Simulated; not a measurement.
# Li5SbO5 at a changed volume — ¹⁷O NMR of the central transition

Cell: a structure deposited in the COD, relaxed with r2SCAN at fixed cell and then changed (volume scaled by 1.04).

```cif
data_Li5SbO5
_symmetry_space_group_name_H-M 'C2/m'
_symmetry_Int_Tables_number 12
_cell_length_a 9.8520
_cell_length_b 4.0364
_cell_length_c 5.8682
_cell_angle_alpha 90.000
_cell_angle_beta 109.040
_cell_angle_gamma 90.000
loop_
_atom_site_label
_atom_site_type_symbol
_atom_site_symmetry_multiplicity
_atom_site_Wyckoff_symbol
_atom_site_fract_x
_atom_site_fract_y
_atom_site_fract_z
Li1 Li 4 i 0.3101 0.0000 0.1406
Li3 Li 2 c 0.0000 0.0000 0.5000
Li4 Li 4 i 0.2859 0.0000 0.6552
Sb Sb 2 a 0.0000 0.0000 0.0000
O7 O 4 i 0.1440 0.0000 0.8262
O9 O 4 i 0.1570 0.0000 0.3176
O11 O 2 b 0.5000 0.0000 0.0000
```

One atom of each set is listed; the run and its k-mesh use a cell of 11 atoms with edges of 5.32, 5.32, 5.87 Å.

Method: Kohn–Sham DFT, r2SCAN, plane waves and PAW, scalar-relativistic, 500 eV cutoff, Γ-centred 6×6×4 k-points, Fermi–Dirac smearing 0.02 eV.

¹⁷O has I = 5/2 and Q = -25.58 mb (Pyykkö 2018); at 21.1 T its Larmor frequency is ν₀ = 121.8 MHz. Only the quadrupole interaction is simulated: positions count from each site's isotropic chemical shift, and J coupling is left out, as are shift anisotropy and dipolar coupling, which fast spinning averages.

Task: What does the ¹⁷O spectrum (fast magic-angle spinning) show for each site?

Result: 

| site | first shell | C_Q (MHz) | η | P_Q (MHz) | δ_QIS (ppm) | breadth (kHz) |
| --- | --- | --- | --- | --- | --- | --- |
| O7 | 5 Li at 1.97–2.06 Å, 1 Sb at 2.00 Å | -4.97 | 0.11 | 4.98 | -10.0 | 2.70 |
| O9 | 5 Li at 1.97–2.15 Å, 1 Sb at 2.00 Å | -5.21 | 0.03 | 5.21 | -11.0 | 2.89 |
| O11 | 2 Sb at 2.02 Å, 4 Li at 2.28–2.40 Å | -7.11 | 0.10 | 7.13 | -20.5 | 5.52 |

δ_QIS = −(ν_Q²/30ν₀²)[I(I+1) − 3/4](1 + η²/3) × 10⁶ ppm with ν_Q = 3|C_Q|/[2I(2I−1)]; it falls as 1/B₀² in ppm, and the breadth as 1/B₀ in kHz.

At O7 and O9 V_zz points along its one bond to Sb (within 2°) in each case.

Without spin–orbit coupling (the program notes it for Sb) the gradients can shift by some per cent, and by up to a factor of two, as the program warns. The atoms aren't relaxed in the changed cell (largest force 0.4 eV/Å).

Hardware: 1 thread of Intel Xeon 6975P-C (Granite Rapids) (x86_64; 44 cores open to the job, memory cap 3.0 GiB, no GPU), a shared host with a load of 0.3 a core. Wall time 19 s, CPU time 19 s, peak memory 0.82 GiB.
